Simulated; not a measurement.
**Turning moments in MnNi**

MnNi is taken as a test cell of our own (not relaxed), 4 atoms in the cell.

```yaml
crystal:
  lattice:
    - [3.48700, 0.00000, 0.00000]
    - [0.00000, 3.48700, 0.00000]
    - [0.00000, 0.00000, 3.48700]
  atoms:
    - { symbol: Ni, position: [0.00000, 0.00000, 0.00000] }
    - { symbol: Mn, position: [0.00000, 0.50000, 0.50000] }
    - { symbol: Mn, position: [0.50000, 0.00000, 0.50000] }
    - { symbol: Ni, position: [0.50000, 0.50000, 0.00000] }
```

Atoms are numbered from 1 in the order listed.

Level of theory: DFT, PBE, norm-conserving potentials, plane waves, scalar-relativistic.

```
Plane-wave cutoff : 1400 eV
k-point mesh      : 3×3×3 (Γ-centred)
Occupations       : Fermi–Dirac smearing, 0.03 eV
Valence electrons : 66
```

Site vectors of these older runs were integrated over wider regions than atomic spheres, and need not add up to the total.

The mesh is coarse, so energy differences (and at times their sign) aren't converged.

Spins are non-collinear; moments are vectors (x, y, z) in μB. Without spin–orbit coupling a common rotation of all moments costs nothing, so only their relative directions matter.

The default search lets the program follow hints of a lower state (another filling of open shells, a soft direction), where it sees any. With a search on, the program may also reshape the start on open shells.

Only this run was made, so its end need not be the lowest state of the cell.

Q: Start Ni1 (-0.76, 2.09, 1.70), Mn2 (-0.18, 0.56, -0.13), Mn3 (-1.33, -1.88, 0.66), Ni4 (-0.34, 1.44, -1.49); default search for lower states. What happens?

A: It converges in 31 iterations: sizes Mn2 2.61, Mn3 2.61 μB (collinear, opposed), net moment 0.00 μB; the program warns that the starting moments weren't kept.

Time and hardware: the PBE single point behind this (4 atoms in its input) took 46 s on 2 threads (processor not recorded). The program was a development build.
